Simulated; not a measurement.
Level of theory: DFT PBE, scalar-relativistic, plane waves, PAW. Settings: cutoff 420 eV, Γ-centred meshes spaced at most about 0.3 Å⁻¹, and about 0.25 Å⁻¹ or finer for metals (2π included), Gaussian smearing. No spin polarisation.

Temperature and zero-point effects are left out.

**Question.** Which of these relaxed structures of BRu4 is the lowest in energy?
1.

```cif
data_structure
_symmetry_space_group_name_H-M 'P6_3/mmc'
_symmetry_Int_Tables_number 194
_cell_length_a 2.7733
_cell_length_b 2.7733
_cell_length_c 18.5849
_cell_angle_alpha 90.000
_cell_angle_beta 90.000
_cell_angle_gamma 120.000
_cell_volume 123.79
loop_
_atom_site_label
_atom_site_type_symbol
_atom_site_symmetry_multiplicity
_atom_site_Wyckoff_symbol
_atom_site_fract_x
_atom_site_fract_y
_atom_site_fract_z
_atom_site_occupancy
B1 B 2 d 0.66667 0.33333 0.25000 1
Ru1 Ru 4 f 0.33333 0.66667 0.17266 1
Ru2 Ru 4 f 0.66667 0.33333 0.05747 1
```

2.

```cif
data_structure
_symmetry_space_group_name_H-M 'C2/m'
_symmetry_Int_Tables_number 12
_cell_length_a 9.3455
_cell_length_b 2.7370
_cell_length_c 6.6281
_cell_angle_alpha 90.000
_cell_angle_beta 133.900
_cell_angle_gamma 90.000
_cell_volume 122.16
loop_
_atom_site_label
_atom_site_type_symbol
_atom_site_symmetry_multiplicity
_atom_site_Wyckoff_symbol
_atom_site_fract_x
_atom_site_fract_y
_atom_site_fract_z
_atom_site_occupancy
B1 B 2 c 0.00000 0.00000 0.50000 1
Ru1 Ru 4 i 0.74559 0.50000 0.32372 1
Ru2 Ru 4 i 0.92048 0.50000 0.14176 1
```

**Answer.** 1. The other, cell 2, lies 30 meV/atom higher. Forms: cell 1 P6_3/mmc; cell 2 C2/m. Counting Ru atoms around B (those within 1.25 times the shortest such distance or 1.15 times the sum of covalent radii, 1.27 where that leaves under three): cell 1 has B 6; cell 2 has B 8. Origin: cell 1, invented; cell 2, invented, then shaken at random and relaxed again.

Cells relaxed within their symmetry can be saddle points. Some candidate types were left out of the draw beforehand, so a known form may be missing.
